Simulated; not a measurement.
CsCl

```yaml
crystal:
  lattice:
    - [0.00000, 3.53692, 3.53692]
    - [3.53692, 0.00000, 3.53692]
    - [3.53692, 3.53692, 0.00000]
  atoms:
    - { symbol: Cs, position: [0.00000, 0.00000, 0.00000] }
    - { symbol: Cl, position: [0.50000, 0.50000, 0.50000] }
```

Atom numbers follow the list: Cs1, Cl2.

The cell was built from the rocksalt type and relaxed in the same program, and has space group Fm-3m; it needn't be a known or the stable phase.

No spin–orbit coupling, which matters for the heavy atoms here.

All numbers are computed: DFT, PBE, all-electron LAPW, scalar-relativistic; DFT, PBE, PAW with the program's default frozen-core files, scalar-relativistic.

For LAPW: a Γ-centred 12×12×12 k mesh, Fermi–Dirac smearing of 0.05 eV, basis error target 0.5 meV/atom, no spin polarisation. PAW takes a cutoff of 420 eV at this cell. The runs share mesh, smearing and spin set-up. Values come from LAPW unless marked.

```
Volume per atom       : 44.25 Å³
Pressure at this cell : 0.02 GPa
```

(1) Band gap: what does the calculation give?

(2) Predict this quantity. Bader charges (from the PAW run).

(3) Give the computed value. Löwdin charges (with 0.07 e of the cell spilling out of the atomic basis, so their sizes and signs hang on that basis).

Results:

(1) 4.84 eV.

(2) Cs1 +0.85, Cl2 -0.85 e.

(3) Cs1 0.81, Cl2 -0.75 e.

Cost: of two timed runs behind this (inputs of 2 atoms), the shorter needed 27 s of wall time and the longer 36 s, on one thread (processor not recorded). Launch command: `dft run input.yaml --threads 1 --pin off --max-ram 2048MiB --backend cpu --events-out ev --progress --plain --runs-dir out`. The program was a development build.
